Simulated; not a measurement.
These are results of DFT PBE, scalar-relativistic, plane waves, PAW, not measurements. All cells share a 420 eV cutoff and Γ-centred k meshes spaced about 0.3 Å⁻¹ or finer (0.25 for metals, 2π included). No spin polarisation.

All energies are static (0 K, no zero-point motion).

Two forms of K2NaLaN2 were relaxed alike.

A.

```cif
data_structure
_symmetry_space_group_name_H-M 'Cmmm'
_symmetry_Int_Tables_number 65
_cell_length_a 7.0722
_cell_length_b 12.9241
_cell_length_c 3.5466
_cell_angle_alpha 90.000
_cell_angle_beta 90.000
_cell_angle_gamma 90.000
_cell_volume 324.17
loop_
_atom_site_label
_atom_site_type_symbol
_atom_site_symmetry_multiplicity
_atom_site_Wyckoff_symbol
_atom_site_fract_x
_atom_site_fract_y
_atom_site_fract_z
_atom_site_occupancy
K1 K 4 f 0.75000 0.25000 0.50000 1
Na1 Na 2 a 0.00000 0.00000 0.00000 1
La1 La 2 c 0.50000 0.00000 0.50000 1
N1 N 4 i 0.00000 0.37660 0.00000 1
```

B.

```cif
data_structure
_symmetry_space_group_name_H-M 'P4mm'
_symmetry_Int_Tables_number 99
_cell_length_a 4.6297
_cell_length_b 4.6297
_cell_length_c 8.5058
_cell_angle_alpha 90.000
_cell_angle_beta 90.000
_cell_angle_gamma 90.000
_cell_volume 182.31
loop_
_atom_site_label
_atom_site_type_symbol
_atom_site_symmetry_multiplicity
_atom_site_Wyckoff_symbol
_atom_site_fract_x
_atom_site_fract_y
_atom_site_fract_z
_atom_site_occupancy
K1 K 1 b 0.50000 0.50000 0.75434 1
K2 K 1 a 0.00000 0.00000 0.31471 1
Na1 Na 1 a 0.00000 0.00000 0.96296 1
La1 La 1 b 0.50000 0.50000 0.13685 1
N1 N 2 c 0.50000 0.00000 0.05903 1
```

Problem. Which form is favoured at zero pressure, and by what margin per atom?

Solution. B is lower, by 15 meV/atom. A has space group Cmmm (No. 65), 27.0 Å³/atom and no gap on its mesh; B has space group P4mm (No. 99), 30.4 Å³/atom and no gap. Counting N atoms around K, La and Na (those within 1.25 times the shortest such distance or 1.15 times the sum of covalent radii; the shortest distance is added where it is long for a bond; a slash parts the counts of unlike sites), A has K 4, Na 4 from 3.9 Å, La 4 and B has K 4/4 from 3.5 Å, Na 4, La 4. The lower one is the more open, so pressure narrows the difference. Both come from trial cells of a structure search, whose lowest cell (Cm, 32.5 Å³/atom) lies 172 meV/atom below the lower of the two.

For metals, differences of a few meV/atom aren't resolved. A magnetic state wasn't ruled out in cells without spin, among them Cmmm, P4mm. Cells relaxed within their symmetry can be saddle points. Some candidate types were left out of the draw beforehand, so a known form may be missing.

Time and hardware: 3 of the runs behind this (PBE cell relaxation; inputs of 6 atoms) took 1.8 to 14 min of wall time each, on one thread of Arm Neoverse V1. Launch command: `dft run input.yaml --threads 1 --pin off --max-ram 2560MiB --backend cpu --events-out ev --progress --plain --runs-dir out`. The hosts were shared, so the times are rough. The program was a development build.
